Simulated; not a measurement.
**Two-dimensional CuI (FeSe-type layer)**

A guessed layer is relaxed in its plane on PAW files, symmetry kept. The start:

```
Cu I
1.0
     4.28180    0.00000    0.00000
     0.00000    4.28180    0.00000
     0.00000    0.00000   22.00000
Cu I
2 2
Direct
  0.00000 0.00000 0.50000
  0.50000 0.50000 0.50000
  0.00000 0.50000 0.57391
  0.50000 0.00000 0.42609
```

Level of theory: DFT with r²SCAN, scalar-relativistic, in the program; a Γ-centred 9×9×1 k mesh, Fermi–Dirac smearing of 0.05 eV, no spin polarisation. LAPW: all electrons, basis error target 1 meV/atom; PAW: frozen-core files, cutoff 500 eV.

The relaxation takes a 8×8×1 mesh and no images along the normal. Single points take 16 Å of vacuum and a dipole correction. Whether the layer is stable against distortions or other structures wasn't tested.

Spin–orbit coupling is left out, which matters for the heavy atoms. The PAW files were made under PBE.

Problem. What geometry does it relax to?

Solution. a = 4.089 Å, 3.376 Å between the outer atoms, shortest distance 2.651 Å. The cell:
```xyz
4
Lattice="4.0886 0.0000 0.0000 0.0000 4.0886 0.0000 0.0000 0.0000 19.3760" Properties=species:S:1:pos:R:3 pbc="T T T"
Cu    0.0000    0.0000    9.6880
Cu    2.0443    2.0443    9.6880
I     0.0000    2.0443   11.3760
I     2.0443    0.0000    8.0000
```

Problem. What are its gap and its levels against the vacuum?

Solution. LAPW: gap 2.64 eV, valence top 4.92 eV below the vacuum level. PAW: gap 2.64 eV, valence top 4.92 eV below the vacuum level.

Problem. How does its energy compare with the elements (Cu fcc, I solid I2)?

Solution. It lies at -0.168 eV/atom by LAPW and -0.170 eV/atom by PAW. The functional lacks long-range dispersion, which matters for the layered or molecular reference states.

Problem. Both vectors of the plane are scaled by 1.1, heights and fractions held. What does LAPW give on a 8×8×1 mesh?

Solution. The energy rises by 119.1 meV/atom, the mean stress in the plane is -3.6 N/m (positive in compression), and the sheet is: gap 2.32 eV, valence top 5.28 eV below the vacuum level. Read as harmonic, ΔE/(A·ε²) = C11 + C12 ≈ 46 N/m with the atoms clamped, a rough figure, since a strain of this size isn't harmonic. The energy difference spans two meshes, which adds about a meV/atom of noise.

Problem. What changes if relativity is switched off, at the same positions?

Solution. LAPW then gives: gap 3.36 eV, valence top 5.13 eV below the vacuum level.

Cost: 6 timed runs behind this (inputs of 4 atoms) needed 60 s to 3.3 min of wall time each (median 2.6 min), on 2 threads of Arm Neoverse V1. Launch command: `dft run input.yaml --threads 2 --pin off --max-ram 5120MiB --backend cpu --events-out ev --progress --plain --runs-dir out`. The hosts were shared, and the program was a development build.
